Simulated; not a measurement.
Put Cd3S2 in P6/mmm (No. 191): Cd on 3f; S on 2e.

These are results of an electronic-structure code, DFT PBE, scalar-relativistic, plane waves, PAW, not measurements. Cutoff 420 eV, Γ-centred mesh, Gaussian smearing, no spin polarisation.

Formation energies are uncorrected and refer to the elements' standard structures at the same level.

Question: Which cell and coordinates does it relax to?

Answer:

Space group P6/mmm (No. 191). a = 5.631 Å, b = 5.631 Å, c = 5.215 Å, α = 90.00°, β = 90.00°, γ = 120.00°
```tsv
atom	site	symmetry	x	y	z
Cd	3f	mmm	0.5000	0.0000	0.0000
S	2e	6mm	0.0000	0.0000	0.2995
```

Around Cd lie 4 Cd at 2.82 Å and 4 S at 3.22 Å; S has 1 S at 2.09 Å, 1 S at 3.12 Å and 6 Cd at 3.22 Å. Another local minimum with the same sites may exist.

Question: And its energy and gap?

Answer: The formation energy is +0.03 eV/atom. The gap on the 12×12×8 mesh of the 5-atom cell is 0 eV (a metal). It can't be a ground state, since the elements alone are lower.

The last run used Gaussian smearing of 0.10 eV. For metals, differences of a few meV/atom aren't resolved. The reference form of S is held partly by dispersion forces, which this level lacks. Symmetry constrained the relaxation, so the result can be a saddle point. Another cell of Cd3S2 relaxed alike, in P-3m1, lies 0.34 eV/atom lower, so this cell isn't the stable form at this level.

Wall time of the runs with 5 atoms in the input, where recorded: PBE single point, 4.2 s; PBE cell relaxation (3 runs), 82 s to 2.2 min each. They ran on one thread of Intel Xeon Platinum 8488C (Sapphire Rapids). The times give a sense of scale, and aren't a controlled comparison. The hosts were shared, so the times are rough. The program was a development build.
